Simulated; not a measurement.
All numbers below come from DFT PBE, scalar-relativistic, plane waves, PAW. All cells share a 420 eV cutoff and Γ-centred k meshes spaced about 0.3 Å⁻¹ or finer (0.25 for metals, 2π included). No spin polarisation.

These are static total energies at zero pressure.

Two forms of LaSi2Ir2 were relaxed alike.

A.

```
La Si Ir
1.0
    -2.13124    2.13124    5.04992
     2.13124   -2.13124    5.04992
     2.13124    2.13124   -5.04992
La Si Ir
1 2 2
Direct
  0.00000 0.00000 0.00000
  0.75000 0.25000 0.50000
  0.25000 0.75000 0.50000
  0.63410 0.63410 0.00000
  0.36590 0.36590 0.00000
```

B.

```
La Si Ir
1.0
     4.21860    0.00000    0.00000
     0.00000    4.21860    0.00000
     0.00000    0.00000   10.00827
La Si Ir
2 4 4
Direct
  0.50000 0.00000 0.24343
  0.00000 0.50000 0.75657
  0.50000 0.00000 0.62777
  0.00000 0.00000 0.00000
  0.00000 0.50000 0.37223
  0.50000 0.50000 0.00000
  0.00000 0.50000 0.12613
  0.50000 0.50000 0.50000
  0.00000 0.00000 0.50000
  0.50000 0.00000 0.87387
```

Problem. Which would you expect to be lower, and how large is the difference?

Solution. B is lower, by 136 meV/atom. A has space group I4/mmm (No. 139), 18.4 Å³/atom and no gap on its mesh; B has space group P4/nmm (No. 129), 17.8 Å³/atom and no gap. Counting Si atoms around Ir and La (those within 1.25 times the shortest such distance or 1.15 times the sum of covalent radii; a plus sign parts nearer from farther groups; a slash parts the counts of unlike sites), A has La 8, Ir 4 and B has La 8+1, Ir 4/5. The denser one is the lower, and pressure would at first widen the difference. In A, La has 8 Si at 3.30 Å, 8 Ir at 3.30 Å and 2 Ir at 3.70 Å; Si has 4 Ir at 2.43 Å, 4 Si at 3.01 Å and 4 La at 3.30 Å; Ir has 4 Si at 2.43 Å, 1 Ir at 2.71 Å, 4 La at 3.30 Å and 1 La at 3.70 Å. In B, around La lie 8 Ir at 3.21–3.32 Å, 8 Si at 3.22–3.25 Å, 1 Ir at 3.70 Å and 1 Si at 3.85 Å; Si on a site of symmetry 4mm has 5 Ir at 2.46–2.47 Å and 4 La at 3.25 Å; around Ir on a site of symmetry 4mm lie 5 Si at 2.46 Å, 4 La at 3.21 Å and 1 La at 3.70 Å; 2 more sites not described. Both come from trial cells of a structure search, whose lowest cell (ThCr2Si2 type, I4/mmm, 17.8 Å³/atom) lies 16 meV/atom below the lower of the two. The part of the Crystallography Open Database at hand lists LaSi2Ir2 in space group No. 139, among them I4/mmm; no cell here was matched to those entries.

Spin–orbit coupling, which can matter for Ir, is left out. Trial moments fell under 0.15 μB along the way in I4/mmm and P4/nmm; another start might hold them. Cells relaxed within their symmetry can be saddle points. Some candidate types were left out of the draw beforehand, so a known form may be missing.

Wall-clock times with 5 to 10 atoms in the input, where recorded: PBE single point (2 runs), 39 to 72 s each; PBE cell relaxation (3 runs), 3 to 7.6 min each. They ran on one thread of Intel Xeon at 2.5 GHz (Skylake/Cascade Lake). Launch command: `dft run input.yaml --threads 1 --pin off --max-ram 2560MiB --backend cpu --events-out ev --progress --plain --runs-dir out`. The times give a sense of scale, and aren't a controlled comparison. The hosts were shared with other jobs. The program was a development build.
